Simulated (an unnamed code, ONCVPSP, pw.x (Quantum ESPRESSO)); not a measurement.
## pw.x on sc Au: one setting changed

Potential: optimised norm-conserving Vanderbilt (ONCV), ONCVPSP 4.0.1, PBEsol; core [Kr] 4d10 4f14, reference 5s2 5p6 5d10 6s1; waves: 5s+6s: rc 1.70 bohr, ncon 4, nbas 8, qcut 7.7 1/bohr, 2 projectors; 5p: rc 1.35 bohr, ncon 4, nbas 8, qcut 11.7 1/bohr, 2 projectors, debl 2.4 Ha; 5d: rc 2.00 bohr, ncon 3, nbas 8, qcut 8.2 1/bohr, 2 projectors, debl 2 Ha; local part: polynomial inside 1.10 bohr (lpopt 5, dvloc0 4 Ha); core correction: polynomial model core, fcfact 0.55.

The reference run (k-mesh 12³, cutoffs 120/480 Ry, Fermi–Dirac 0.01 Ry, mixing_beta 0.4, conv_thr 1e-9, no spin) gives -0.76 GPa at 19.489 Å³/atom, where all-electron LAPW gives 0.34 GPa. This run, with its own iteration cap, changes smearing to box, a wrong or extreme entry chosen on purpose.

```
&control
  calculation='scf', prefix='x', pseudo_dir='./', outdir='./tmp', tstress=.true., disk_io='none'
/
&system
  ibrav=0, nat=1, ntyp=1, ecutwfc=120, ecutrho=480, nbnd=18,
  occupations='smearing', smearing='box', degauss=0.01
/
&electrons
  conv_thr=1e-09, mixing_beta=0.4, electron_maxstep=70
/
ATOMIC_SPECIES
Au 1.0 Au.UPF
CELL_PARAMETERS angstrom
  2.69110010 0.00000000 0.00000000
  0.00000000 2.69110010 0.00000000
  0.00000000 0.00000000 2.69110010
ATOMIC_POSITIONS crystal
Au 0.0000 0.0000 0.0000
K_POINTS automatic
12 12 12 0 0 0
```

```bash
pw.x < Au.scf.in > Au.scf.out
```

How does the run end?

It stops with "set_occupations: smearing box unknown".

```
Error in routine  set_occupations (1):
      smearing box unknown
```

The run took about 0.5 s on one core of a shared host (Intel(R) Xeon(R) Platinum 8375C CPU @ 2.90GHz, 128 threads, 992 GiB, load 72).

The version of Quantum ESPRESSO was 7.5.
